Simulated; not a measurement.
A surface is cut from this relaxed crystal of HfSi:

Space group Pnma (No. 62). a = 6.822 Å, b = 3.754 Å, c = 5.201 Å, α = 90.00°, β = 90.00°, γ = 90.00°
```
atom  site  symmetry       x       y       z
  Hf    4c       .m.  0.8247  0.2500  0.1259
  Si    4c       .m.  0.9568  0.2500  0.6397
```

Miller indices refer to the conventional cell of Pnma (No. 62), a = 6.822 Å, b = 3.754 Å, c = 5.201 Å, α = 90.00°, β = 90.00°, γ = 90.00°.

The (101) slab of 18 planes, 12.8 Å thick with 15 Å of vacuum as cut; outer planes Si (top) and HfSi (bottom).

Method: DFT PBE+D3(BJ), scalar-relativistic, plane waves, PAW. Settings: cutoff 420 eV, Γ-centred mesh 9×4×1 on the computed 24-atom cell, Gaussian smearing of 0.10 eV; no spin polarisation. The cell repeats along c with a dipole correction in the vacuum.

The slab's inner planes relax by over 3 % too, so it holds no bulk-like region.

With the atoms at the bulk's places:

For the slab as cut, the surface energy (mean of both faces) is 3.19 J/m². The work function is 4.61 eV (top), 3.47 eV (bottom) and the dipole of the slab along +c, per cell is -0.20 e·Å.

Question: What changes when all atoms relax?

Answer: The energy falls by 0.125 J/m² a face, and the largest move is 0.27 Å.

```
Surface energy (mean of both faces)   : 3.07 J/m²
Work function                         : 4.66 eV (top), 3.76 eV (bottom)
Dipole of the slab along +c, per cell : -0.16 e·Å
```

| plane (bottom to top) | atoms | spacing to next, bulk (Å) | relaxed (Å) | change (%) | rumpling (Å) |
| --- | --- | --- | --- | --- | --- |
| 1 | HfSi | 1.189 | 1.061 | -10.8 | 0.262 |
| 2 | Si | 0.390 | 0.408 | +4.6 | 0.000 |
| 3 | HfSi | 1.075 | 1.088 | +1.2 | 0.178 |
| 4 | Hf | 0.408 | 0.391 | -4.1 | 0.000 |
| 5 | Hf | 1.075 | 1.106 | +2.9 | 0.000 |
| 6 | HfSi | 0.390 | 0.381 | -2.2 | 0.091 |
| 7 | Si | 0.799 | 0.808 | +1.2 | 0.000 |
| 8 | Si | 0.390 | 0.392 | +0.5 | 0.000 |
| 9 | HfSi | 1.075 | 1.055 | -1.8 | 0.085 |
| 10 | Hf | 0.408 | 0.447 | +9.6 | 0.000 |
| 11 | Hf | 1.075 | 1.084 | +0.9 | 0.000 |
| 12 | HfSi | 0.390 | 0.319 | -18.2 | 0.104 |
| 13 | Si | 0.799 | 0.835 | +4.6 | 0.000 |
| 14 | Si | 0.390 | 0.436 | +11.9 | 0.000 |
| 15 | HfSi | 1.075 | 1.122 | +4.4 | 0.104 |
| 16 | Hf | 0.408 | 0.259 | -36.5 | 0.000 |
| 17 | Hf | 1.465 | 1.553 | +6.0 | 0.000 |
| 18 | Si |  |  |  | 0.000 |

With no bulk-like middle, the error of these values can't be bounded. Other terminations of this plane can be more stable.

Spin-orbit coupling is left out, which matters for the bands of heavy elements. The FeB structure is a prototype's; whether HfSi takes it wasn't checked.

Worked out: the slab's 24 atoms lie 12.336 eV above the same atoms in the bulk. Shared over two faces of 32.20 Å² this is 191.5 meV/Å², and 1 eV/Å² is 16.02 J/m², which gives 3.07 J/m². The top two spacings change in opposite senses (+6.0 and -36.5 %). The faces differ by 0.90 eV because the slab carries a dipole: a dipole layer of p per area A shifts the vacuum level by e·p/(ε0·A) = 180.95 V·Å × 0.1606 e·Å / 32.20 Å² = 0.90 eV.

The end spacings show that neither face is a flat truncation. The bulk values of 1.189 and 1.465 Å are each the sum of two interior spacings, so a Si plane is missing just inside the bottom face and a HfSi plane beneath the top Si. The resulting loss of Hf–Si and Si–Si bonds probably contributes to the large surface energy, which relaxation lowers only slightly.

The higher work function of the Si face fits charge transfer from electropositive Hf to Si: outermost Si puts negative charge outside, while exposed Hf at the bottom lowers the barrier. Relaxation weakens this dipole, and the work function changes mainly at the bottom, from 3.47 to 3.76 eV.

The -36.5 % contraction is exaggerated by a short reference spacing. Together, the top two spacings shrink, so the +6.0 % expansion doesn't mean that Si lifts away from the slab as a whole. Because the faces differ, their mean energy can't be assigned to either one.

Wall-clock times, where recorded: PBE+D3(BJ) single point (2 runs, 8 to 24 atoms), 8.7 s to 1.9 min each; PBE+D3(BJ) cell relaxation (8 atoms), 87 s; PBE+D3(BJ) relaxation (24 atoms), 8.1 min. They ran on 4 threads of Intel Xeon at 2.6 GHz (Ice Lake). Launch command: `dft run input.yaml --threads 4 --pin off --max-ram 9216MiB --backend cpu --events-out ev --progress --plain --runs-dir out`. The times give a sense of scale, and aren't a controlled comparison. The hosts were shared with other jobs. The program was a development build.
